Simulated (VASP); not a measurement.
## YCu: band structure with PBEsol

YCu:

```
Y Cu
1.0
     0.00000    2.87800    2.87800
     2.87800    0.00000    2.87800
     2.87800    2.87800    0.00000
Y Cu
1 1
Direct
  0.50000 0.50000 0.50000
  0.00000 0.00000 0.00000
```

The cell was built by a generator and needn't be a form met in nature.

```yaml
Program: VASP 6.6.1
Task: band structure
Functional: PBEsol
Potentials_or_basis: VASP PAW PBE potentials, release 64 (Y_sv, Cu)
Cutoff: 520 eV
k_mesh: 8 × 8 × 8
Occupations: fermi-dirac, width 0.05 eV
Spin: no spin polarisation
Further_INCAR_settings: ALGO = Normal; EDIFF = 1e-07
```

```
Band gap along the path : none (metal or under the smearing width)
```

Levels at the corners of the path, in eV from the Fermi level:
```csv
point,band 7,band 8,band 9,band 10,band 11,band 12,band 13,band 14,band 15
Γ,-3.53,-3.39,-3.39,-3.39,2.02,2.02,2.02,3.30,3.30
X,-3.37,-3.13,-2.99,-2.99,-0.38,0.64,3.36,3.36,4.06
X,-3.37,-3.13,-2.99,-2.99,-0.38,0.64,3.36,3.36,4.06
W,-3.35,-3.27,-2.99,-2.71,-0.12,-0.12,0.39,4.15,4.22
W,-3.35,-3.27,-2.99,-2.71,-0.12,-0.12,0.39,4.17,4.22
K,-3.25,-3.13,-3.03,-2.91,-0.35,-0.32,1.56,2.92,3.71
K,-3.25,-3.13,-3.03,-2.91,-0.35,-0.32,1.56,2.92,3.71
Γ,-3.53,-3.39,-3.39,-3.39,2.02,2.02,2.02,3.30,3.30
Γ,-3.53,-3.39,-3.39,-3.39,2.02,2.02,2.02,3.30,3.30
L,-3.18,-3.05,-3.05,-2.60,-2.09,0.38,0.38,3.59,3.59
L,-3.18,-3.05,-3.05,-2.60,-2.09,0.38,0.38,3.59,3.59
U,-3.25,-3.13,-3.03,-2.91,-0.35,-0.32,1.56,2.92,3.71
U,-3.25,-3.13,-3.03,-2.91,-0.35,-0.32,1.56,2.92,3.71
W,-3.35,-3.27,-2.99,-2.71,-0.12,-0.12,0.39,4.14,4.22
W,-3.35,-3.27,-2.99,-2.71,-0.12,-0.12,0.39,4.15,4.22
L,-3.18,-3.05,-3.05,-2.60,-2.09,0.38,0.38,3.59,3.59
L,-3.18,-3.05,-3.05,-2.60,-2.09,0.38,0.38,3.59,3.60
K,-3.25,-3.13,-3.03,-2.91,-0.35,-0.32,1.56,2.92,3.71
U,-3.25,-3.13,-3.03,-2.91,-0.35,-0.32,1.56,2.92,3.71
X,-3.37,-3.13,-2.99,-2.99,-0.38,0.64,3.36,3.36,4.06
```

Wall time 2.1 min on 1 thread of Intel(R) Xeon(R) Platinum 8488C (Sapphire Rapids) (shared host), peak memory 0.31 GiB.

Caveat: the log is that of the step along the path at fixed density, whose energy, stress, charges and moments have no meaning.
